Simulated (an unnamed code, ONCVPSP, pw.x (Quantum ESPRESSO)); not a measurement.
## Ra: does the ONCV potential hold in the solid?

ONCVPSP 4.0.1.1 (patched build) input, shortened (lines: element, Z, core and valence counts, functional; n l f; lmax; l rc ep ncon nbas qcut; lloc lpopt rc5 dvloc0; l nproj debl; icmod fcfact rcfact), PBE, scalar-relativistic:

```
  Ra 88.00   13    3        4      upf
    1    0    2.00
    2    0    2.00
    2    1    6.00
    3    0    2.00
    3    1    6.00
    3    2   10.00
    4    0    2.00
    4    1    6.00
    4    2   10.00
    4    3   14.00
    5    0    2.00
    5    1    6.00
    5    2   10.00
    6    0    2.00
    6    1    6.00
    7    0    2.00
    2
    0    2.65    0.00    4    7    6.00
    1    2.35    0.00    4    7    3.90
    2    2.90    0.15    4    7    3.50
    4    2    1.60    2.00
    0    2    1.00
    1    3    1.20
    2    2    2.10
    3    5.50    1.30
```

In the d channel the program set the typed energies aside and used 0.050, 2.150 Ha.

Atomic tests: cutoffs needed: 10 Ha and 24 Ha (the cutoffs (Ha) at which the residual kinetic energy of the hardest occupied pseudo-wave falls to 1 and 0.1 mHa per electron); ghost test: no bound ghost flagged; GHOST(+) flagged for s at 157.5 eV; largest excitation error: -11 meV (all-electron minus pseudo) for 6s2 6p6 6d1 7s0, out of 4 test configurations.

Crystal test: bcc Ra in pw.x 7.5, no spin, 9³ k-points, Fermi–Dirac smearing 0.01 Ry, cutoffs 60/240 Ry. The reference is all-electron LAPW (unnamed code) with the same functional, mesh and smearing; V0 and B0 come from Birch–Murnaghan fits to the pressures at five volumes. Errors are pseudo minus all-electron; Δ is the rms difference of the E(V) curves that follow from these fits, minima aligned, over ±6 % about the mean V0. Mesh and smearing are coarse, so the numbers serve the comparison and aren't converged zero-temperature values; the lattice is a test structure that the element need not adopt.

All-electron: a0 = 5.221 Å (V0 = 71.15 Å³/atom), B0 = 7.5 GPa.

How far does the potential miss the all-electron equation of state?

mean pressure error (GPa): +0.03; a0 (Å): 5.226; a0 error (%): +0.10; B0 error (%): +0.9; Δ (meV/atom): 0.4.

```csv
V (Å³/atom),P all-electron (GPa),P pseudo (GPa)
64.820,0.81,0.86
66.526,0.56,0.60
68.232,0.34,0.37
69.938,0.13,0.16
71.644,-0.05,-0.03
```

At the middle volume, how do free energy and pressure move when the wave cutoff is lowered (ecutrho kept at four times it)?

| cutoff (Ry) | shift of F (meV/atom) | shift of P (GPa) |
| --- | --- | --- |
| 27 | +70.3 | -0.32 |
| 36 | +51.0 | -0.02 |
| 48 | +15.7 | -0.23 |

The run at the middle volume (35 k-points, 7 iterations) took about 25 s on one core of a shared host (Neoverse-V1, 32 threads, 247 GiB, load 24).
